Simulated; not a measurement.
## Zr started on a Sn site and a Sn vacancy, 7.47 Å apart on the ideal sites in rutile SnO2, 71 atoms, charge 0

All numbers come from an electronic-structure code (PAW, plane waves, no spin–orbit coupling) at the single k point (¼, ¼, ¼) without its symmetry partners. The atoms were relaxed with PBEsol in a fixed cell; other functionals are single points on those atoms unless said otherwise. The valence top and gap of the host come from its small cell on a dense mesh, with the band extrema sought between the mesh points, lined up by the mean potential, PBEsol gap 0.92 eV, r²SCAN gap 1.68 eV.

Cell: a = 9.538 Å, b = 9.538 Å, c = 9.636 Å, α = 90.00°, β = 90.00°, γ = 90.00°.

Nearest atoms after relaxation, from the placed atom (for vacancies from the middle of the vacant sites): O at 2.08 Å, O at 2.08 Å, O at 2.09 Å, O at 2.09 Å, O at 2.09 Å, O at 2.10 Å, Sn at 3.22 Å, Sn at 3.22 Å.

Chemical potentials μ are those of reference phases of the elements at zero temperature by the same functional (the usual solids, diamond for C, grey Sn, and the molecules H2, N2, O2, F2, Cl2, Br2 and S8).

```tsv
functional	E(defect) − E(host) − Σ nμ + q·E_VBM (eV)	monopole (eV)	alignment (eV)	formation energy at E_F = VBM (eV)	moment (μB)	wall time, shared host
PBEsol	7.98	0.00	0.00	7.98	4.0	37 s on NVIDIA GB300 (relaxation)
```

Task: Estimate the formation energy and moment that r²SCAN gives on these atoms.

Result: 8.32 eV at E_F = VBM, moment 4.0 μB.

r²SCAN one-electron levels near the gap (the ten most localised at most), from the host's valence top:

| level (eV) | spin | filling | atoms sharing it | element of the atom with most weight |
| --- | --- | --- | --- | --- |
| -0.28 | up | 1.00 | 42.3 | spread |
| -0.12 | down | 1.00 | 5.3 | O |
| 0.06 | down | 1.00 | 6.8 | O |
| 0.25 | down | 0.00 | 6.3 | O |
| 0.33 | down | 0.00 | 4.5 | O |
| 0.42 | down | 0.00 | 6.1 | O |
| 0.46 | down | 0.00 | 6.9 | O |

The charge may sit partly in a band of the host, at the cell's one k point and not at the band edge; then the formation energy is too high and the charge correction doesn't apply as it stands.

PBEsol tends to spread a hole over several anions where a hybrid would trap it on one, and single points on PBEsol atoms lack that distortion.

All elements are taken at their own reference at once; growth conditions shift these energies, within the limits that competing phases set.

One k point and a cell of this size can leave errors of several tenths of an eV in such numbers.
